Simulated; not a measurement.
Stability checks on a candidate for SmH3

It was reached by relaxing an invented guess, and it needn't be the stable form of this composition.

Theory: DFT PBE, scalar-relativistic, plane waves, PAW, and for the lanthanide a 4f-in-core norm-conserving potential. The final run on the 4-atom cell used 690 eV, a Γ-centred 16×16×16 mesh, 0.10 eV smearing and no spin polarisation.

```cif
data_structure
_symmetry_space_group_name_H-M 'Fm-3m'
_symmetry_Int_Tables_number 225
_cell_length_a 5.3132
_cell_length_b 5.3132
_cell_length_c 5.3132
_cell_angle_alpha 90.000
_cell_angle_beta 90.000
_cell_angle_gamma 90.000
_cell_volume 149.99
loop_
_atom_site_label
_atom_site_type_symbol
_atom_site_symmetry_multiplicity
_atom_site_Wyckoff_symbol
_atom_site_fract_x
_atom_site_fract_y
_atom_site_fract_z
_atom_site_occupancy
Sm1 Sm 4 a 0.00000 0.00000 0.00000 1
H1 H 8 c 0.25000 0.75000 0.75000 1
H2 H 4 b 0.50000 0.00000 0.00000 1
```

Formation energies are uncorrected and refer to the elements' standard structures at the same level (H₂ as a molecule).

Problem. These tests were run: energy against the elements; phonons on a 2×2×2 q mesh. What do they show?

Solution.

| test | result |
| --- | --- |
| energy against the elements | −0.52 eV/atom |
| phonons on a 2×2×2 q mesh | imaginary modes down to 220i cm⁻¹ |

It fails one test: phonons on a 2×2×2 q mesh. So it isn't even a local minimum.

With hydrogen, zero-point motion can shift formation energies by some tens of meV/atom. The run for the phonons used a 16×16×16 k mesh and Fermi–Dirac smearing of 0.15 eV.

The lanthanide is trivalent by construction, without f bands, f moments or other valences. The reference runs of the other elements, and any phases without the lanthanide, used 420 eV, which shifts energies against them by under 10 meV/atom. The lanthanide's reference is the lowest of its hcp, dhcp and fcc cells.

Wall times, where recorded: PBE single point (4 atoms), 1.6 s; PBE cell relaxation (2 runs, 4 atoms), 11 to 44 s each; PBE phonon run, 11 min. They ran on one thread of Intel Xeon at 2.7 GHz. Launch command: `dft run input.yaml --threads 1 --pin off --max-ram 2560MiB --backend cpu --events-out ev --progress --plain --runs-dir out`. This isn't a like-for-like benchmark. The hosts were shared, so the times are rough. The program was a development build.
